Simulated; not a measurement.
## Li₃Hf₃Pb: competing structures

These are results of DFT PBE, scalar-relativistic, plane waves, PAW, not measurements. Settings: cutoff 420 eV, Γ-centred meshes spaced at most about 0.3 Å⁻¹, and about 0.25 Å⁻¹ or finer for metals (2π included), Gaussian smearing. No spin polarisation.

The zero of energy is the elements' standard structures at the same level; no fitted shifts are applied.

These are static total energies at zero pressure. Larger cells and other orderings weren't all tried, so the list isn't exhaustive. Spin–orbit coupling, which can matter for Hf and Pb, is left out.

Invented guesses were relaxed alike, and ends that match in structure were merged. ΔE counts from the first row. Coordination counts all near atoms (those within 1.25 times the shortest distance at each site; a plus sign parts nearer from farther groups; a slash parts the counts of unlike sites).

| # | reached from | type and space group | atoms | Å³/atom | coordination | ΔE (meV/atom) | gap on mesh (eV) |
| --- | --- | --- | --- | --- | --- | --- | --- |
| 1 | random cell | P6mm (No. 183) | 7 | 19.5 | Li 4+4, Hf 14/15, Pb 14 | 0 | 0.00 |
| 2 | a relaxed cell, shaken at random and relaxed again | R32 (No. 155) | 7 | 19.7 | Li 8, Hf 14, Pb 6+6 | 32 | 0.00 |
| 3 | random cell | P-1 (No. 2) | 7 | 19.9 | Li 8/6+4, Hf 10/12, Pb 6+4 | 53 | 0.00 |
| 4 | Si3P3Rh type (P1) | P1 (No. 1) | 7 | 19.8 | Li 2/2+2/1+4, Hf 11/12/14, Pb 11 | 127 | 0.00 |

The lowest: Space group P6mm (No. 183), hexagonal, a = 5.079 Å, c = 6.101 Å. Li has 4 Li at 2.54 Å, 2 Pb at 2.88 Å, 2 Hf at 3.08 Å and 4 Hf at 3.31–3.46 Å; around Hf on a site of symmetry 3m lie 3 Hf at 2.93 Å, 3 Hf at 3.18 Å, 6 Li at 3.31–3.46 Å and 3 Pb at 3.42 Å; Hf on a site of symmetry 6mm is surrounded by 2 Pb at 2.99–3.12 Å, 6 Li at 3.08 Å and 6 Hf at 3.18 Å; Pb is surrounded by 6 Li at 2.88 Å, 2 Hf at 2.99–3.12 Å and 6 Hf at 3.42 Å. Its energy over the elements is +0.11 eV/atom. The separate elements lie lower, so it is unstable against them. An observed structure of this formula, if there is one, may be missing.

```
Li Hf Pb
1.0
     5.07935    0.00000    0.00000
    -2.53968    4.39885    0.00000
     0.00000    0.00000    6.10128
Li Hf Pb
3 3 1
Direct
  0.50000 0.00000 0.89249
  0.00000 0.50000 0.89249
  0.50000 0.50000 0.89249
  0.33333 0.66667 0.40622
  0.66667 0.33333 0.40622
  0.00000 0.00000 0.60593
  0.00000 0.00000 0.11652
```

The second: Space group R32 (No. 155), trigonal, a = 5.417 Å, c = 16.251 Å. Li is surrounded by 1 Pb at 2.58 Å, 4 Li at 2.72 Å, 1 Pb at 2.84 Å, 2 Hf at 2.92 Å and 4 Hf at 3.47–3.61 Å; Hf is surrounded by 2 Li at 2.92 Å, 4 Hf at 3.03 Å, 2 Pb at 3.22 Å, 2 Hf at 3.34 Å and 4 Li at 3.47–3.61 Å; Pb is surrounded by 3 Li at 2.58 Å, 3 Li at 2.84 Å and 6 Hf at 3.22 Å. Counting all near atoms, the first has Li 4+4, Hf 14/15, Pb 14 and the second has Li 8, Hf 14, Pb 6+6. Cells relaxed within their symmetry can be saddle points. Some types were kept out of the candidates beforehand, so the set may lack a known form.
